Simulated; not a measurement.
## RbLuSe$_{2}$ with and without relativity

```
CELL_PARAMETERS angstrom
2.08474 1.20362 7.97761
-2.08474 1.20362 7.97761
0.00000 -2.40725 7.97761
ATOMIC_POSITIONS crystal
Rb 0.00000 0.00000 0.00000
Lu 0.50000 0.50000 0.50000
Se 0.23083 0.23083 0.23083
Se 0.76917 0.76917 0.76917
```

The cell comes from a relaxation on PAW files under the same functional, begun from a database entry that needn't be the ground state.

All-electron LAPW under PBE, with a Γ-centred 7×7×7 k mesh, Fermi–Dirac smearing of 0.02 eV, no spin polarisation. The basis error target is 0.5 meV/atom. The same cell is solved at each level of relativity (Schrödinger's equation, the scalar-relativistic one, Dirac's), and each level may then relax the cell.

The elements are taken as Lu hcp, Rb bcc, Se trigonal Se, each relaxed on PAW files under the same functional and computed by the same method as the compound; zero-point and thermal terms are left out. PBE lacks dispersion, which leaves layered or molecular solids underbound, be they references or the compound itself. Formation energies keep the scalar-relativistic cells of compound and elements, so at the other levels neither side is at rest.

```tsv
level	P at the cell (GPa)	gap (eV)	ΔE(formation) at the fixed cells (eV/atom)	relaxed V (Å³/atom)
scalar-relativistic	0.01	?	-1.680	30.03
non-relativistic	?	1.82	-1.785	30.95
with spin–orbit coupling	-0.06	1.83	-1.677	–
```

(1) Give the missing entry: row "scalar-relativistic", column "gap (eV)".

(2) What belongs in the row "non-relativistic", column "P at the cell (GPa)"?

(3) Does scalar relativity shrink or swell this crystal?

(4) How do the Löwdin populations move when relativity is switched off?

Answers

(1) 1.99.

(2) 1.57.

(3) It shrinks it by 3.0 % in volume against the non-relativistic cell.

(4) Lu 6s 0.54 → 0.49 electrons an atom. The projections hold only the shells that the free atoms fill, so charge of other character is partly counted to these shells and partly left out.

Time and hardware: 5 timed runs behind this (inputs of 4 atoms) needed 56 s to 11 min of wall time each (median 74 s), on 2 threads of Arm Neoverse V2. Launch command: `dft run input.yaml --threads 2 --pin off --max-ram 6144MiB --backend cpu --events-out ev --progress --plain --runs-dir out`. The hosts were shared with other jobs. The program was a development build.
